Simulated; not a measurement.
Al started in the widest void in β-Si3N4, 43 atoms, charge +2 (first site at 0.068, 0.075, 0.448 in fractions of the cell)

All numbers come from an electronic-structure code (PAW, plane waves, no spin–orbit coupling) at the single k point (¼, ¼, ¼) without its symmetry partners. The atoms were relaxed with PBEsol in a fixed cell; other functionals are single points on those atoms unless said otherwise. The valence top and gap of the host come from its small cell on a dense mesh, with the band extrema sought between the mesh points, lined up by the mean potential, PBEsol gap 4.19 eV, r²SCAN gap 4.98 eV. The charge correction uses an assumed dielectric constant of 8.

Cell: a = 7.625 Å, b = 7.625 Å, c = 8.731 Å, α = 90.00°, β = 90.00°, γ = 120.00°.

Nearest atoms after relaxation, from the placed atom (for vacancies from the middle of the vacant sites): N at 2.13 Å, N at 2.20 Å, N at 2.21 Å, Si at 2.59 Å, N at 2.71 Å, N at 2.71 Å, Si at 2.71 Å, Si at 2.83 Å.

Chemical potentials μ are those of reference phases of the elements at zero temperature by the same functional (the usual solids, diamond for C, grey Sn, and the molecules H2, N2, O2, F2, Cl2, Br2 and S8).

| functional | E(defect) − E(host) − Σ nμ + q·E_VBM (eV) | monopole (eV) | alignment (eV) | formation energy at E_F = VBM (eV) | moment (μB) | wall time, shared host |
| --- | --- | --- | --- | --- | --- | --- |
| PBEsol | -0.75 | 1.33 | 0.85 | 1.43 | 1.0 | 28 s on NVIDIA H100 (relaxation) |
| r²SCAN | -0.80 | 1.33 | 0.91 | 1.44 | 1.0 | 12 s on NVIDIA H100 |

r²SCAN one-electron levels near the gap (the ten most localised at most), from the host's valence top, not corrected for the charge's images:

| level (eV) | spin | filling | atoms sharing it | element of the atom with most weight |
| --- | --- | --- | --- | --- |
| 1.45 | up | 1.00 | 4.3 | Al |
| 3.08 | down | 0.00 | 4.2 | Al |
| 3.77 | up | 0.00 | 4.4 | Al |
| 4.67 | down | 0.00 | 7.4 | Al |

All elements are taken at their own reference at once; growth conditions shift these energies, within the limits that competing phases set.

One k point and a cell of this size can leave errors of several tenths of an eV in such numbers.
